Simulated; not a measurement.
Computed with DFT PBE, scalar-relativistic, plane waves, PAW. Settings: cutoff 420 eV, Γ-centred meshes spaced at most about 0.3 Å⁻¹, and about 0.25 Å⁻¹ or finer for metals (2π included), Gaussian smearing. Spin is collinear in cells that carry moments; the others ran without spin or lost their moments.

These are static total energies at zero pressure.

Problem. Which of these relaxed structures of MoF is the lowest in energy?
1. (parallel moments up to 0.4 μB) Space group Pm-3m (No. 221), cubic, a = 2.955 Å. Mo is surrounded by 8 F at 2.56 Å and 6 Mo at 2.95 Å; F is surrounded by 8 Mo at 2.56 Å and 6 F at 2.95 Å.
2. (no moments) Space group P-6m2 (No. 187), hexagonal, a = 2.665 Å, c = 4.038 Å. Mo is surrounded by 6 F at 2.54 Å and 6 Mo at 2.66 Å; around F lie 6 Mo at 2.54 Å and 6 F at 2.66 Å.

Solution. 2. The other, cell 1, lies 0.83 eV/atom higher. Forms: cell 2 P-6m2; cell 1 caesium chloride type, Pm-3m. Counting F atoms around Mo (those within 1.25 times the shortest such distance or 1.15 times the sum of covalent radii, 1.27 where that leaves under three; the shortest distance is added where it exceeds 1.18 times the sum of covalent radii): cell 2 has Mo 6 from 2.5 Å; cell 1 has Mo 8 from 2.6 Å. Both come from invented guesses.

In P-6m2 an odd number of electrons in the primitive cell allows no gap without spin; a larger cell or a magnetic state could open one. Another magnetic order may lie lower. Cells relaxed within their symmetry can be saddle points. Some candidate types were left out of the draw beforehand, so a known form may be missing.
